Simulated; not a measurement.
Theory: DFT PBE, scalar-relativistic, plane waves, PAW. All cells share a 420 eV cutoff and Γ-centred k meshes spaced at most about 0.3 Å⁻¹ (2π included). No spin polarisation.

The zero of energy is the elements' standard structures at the same level (N₂ as a molecule); no fitted shifts are applied.

These are static total energies at zero pressure. The comparison covers the computed candidates alone. Kohn–Sham gaps at this level usually fall short of measured ones.

A search for AlIn3N4 gave 4 distinct relaxed structures. Coordination counts N atoms around Al and In (those within 1.25 times the shortest such distance or 1.15 times the sum of covalent radii; the shortest distance is added where it is long for a bond). Cells relaxed within their symmetry can be saddle points.

Task: Which structure of AlIn3N4 came out lowest?

Result: The one with Al and In ordered on zinc blende sites, space group P-43m (No. 215), reached from: Al and In ordered on zinc blende sites. It has a = 4.878 Å, 14.5 Å³/atom, a gap of 0.42 eV on the mesh. Around Al lie 4 N at 1.93 Å; In has 4 N at 2.18 Å; around N lie 1 Al at 1.93 Å and 3 In at 2.18 Å. Its energy over the elements is −0.202 eV/atom. A negative formation energy is needed for stability but isn't enough: competing phases decide. An observed structure of this formula, if there is one, may be missing.

```
Al In N
1.0
     4.87833    0.00000    0.00000
     0.00000    4.87833    0.00000
     0.00000    0.00000    4.87833
Al In N
1 3 4
Direct
  0.00000 0.00000 0.00000
  0.00000 0.50000 0.50000
  0.50000 0.00000 0.50000
  0.50000 0.50000 0.00000
  0.22888 0.22888 0.77112
  0.22888 0.77112 0.22888
  0.77112 0.22888 0.22888
  0.77112 0.77112 0.77112
```

Task: How much higher is the Pm-3m structure with 12.1 Å³/atom and coordination Al 6 from 2.3 Å, In 6 (reached from: Al and In ordered on rock salt sites)?

Result: 0.34 eV/atom. Its gap on the mesh is 0.35 eV.

Task: How much higher is the P-4m2 structure with 14.5 Å³/atom and coordination Al 4, In 4 (reached from: Al and In ordered on zinc blende sites)?

Result: 12 meV/atom. Its gap on the mesh is 0.16 eV.

Some structure types and database cells were kept out of the candidates from the start, so a known form may be missing.
